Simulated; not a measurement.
**Relaxing an invented AsP structure**

All numbers below come from DFT PBE, scalar-relativistic, plane waves, PAW. Cutoff 420 eV, Gaussian smearing, Γ-centred meshes. Cell and atoms relax first on a coarse mesh and then on a finer one. In between, the cell is made exact in the group found at 0.06 Å. In metals the finer mesh still leaves noise of several meV/atom or more. The steps can't lower the symmetry of their start. No spin polarisation.

The guess for AsP is a distorted database cell: AsP type (R3m) distorted into a subgroup (Cm, No. 8) (cell multiple 2; largest shift (Å) 0.44).

```cif
data_structure
_symmetry_space_group_name_H-M 'Cm'
_symmetry_Int_Tables_number 8
_cell_length_a 6.2921
_cell_length_b 3.6622
_cell_length_c 3.9505
_cell_angle_alpha 90.000
_cell_angle_beta 120.777
_cell_angle_gamma 90.000
_cell_volume 78.21
loop_
_atom_site_label
_atom_site_type_symbol
_atom_site_symmetry_multiplicity
_atom_site_Wyckoff_symbol
_atom_site_fract_x
_atom_site_fract_y
_atom_site_fract_z
_atom_site_occupancy
P1 P 2 a 0.74284 0.00000 0.39556 1
As1 As 2 a 0.25716 0.00000 0.60444 1
```

Formation energies are uncorrected and refer to the elements' standard structures at the same level. The references include black phosphorus.

**Question.** Describe the relaxed structure.

**Answer.** The symmetry goes from Cm (No. 8) to R3m (No. 160). The volume per atom grows by 0.8 %, from 19.6 to 19.7 Å³. The shortest distance goes from 1.99 Å (As–P) to 2.44 Å (As–P). The energy falls by about 1.5 eV/atom (the start's value is from the coarse mesh). The end is written in a standard setting, so origin, axes and order of atoms can differ from the start's. Conventional cell: a = 3.666 Å, c = 10.157 Å. P has 3 As at 2.44 Å; around As lie 3 P at 2.44 Å.

```
P As
1.0
     1.83293    1.05824    3.38560
    -1.83293    1.05824    3.38560
     0.00000   -2.11648    3.38560
P As
1 1
Direct
  0.77289 0.77289 0.77289
  0.22618 0.22618 0.22618
```

**Question.** How does it come out in energy, and is it a metal?

**Answer.** The energy over the elements is +0.06 eV/atom and the gap on the 18×18×18 mesh of the 2-atom cell is 0 eV (a metal).

It can't be a ground state, since the elements alone are lower.

The last run used Gaussian smearing of 0.10 eV. Weakly bound directions are ill-defined at this level, which has no dispersion term. The reference forms of As and P are held partly by dispersion forces, which this level lacks. Symmetry constrained the relaxation, so the result can be a saddle point. In all, the 3 runs took 3.5 min on 1 thread of Arm Neoverse V1 (shared host).
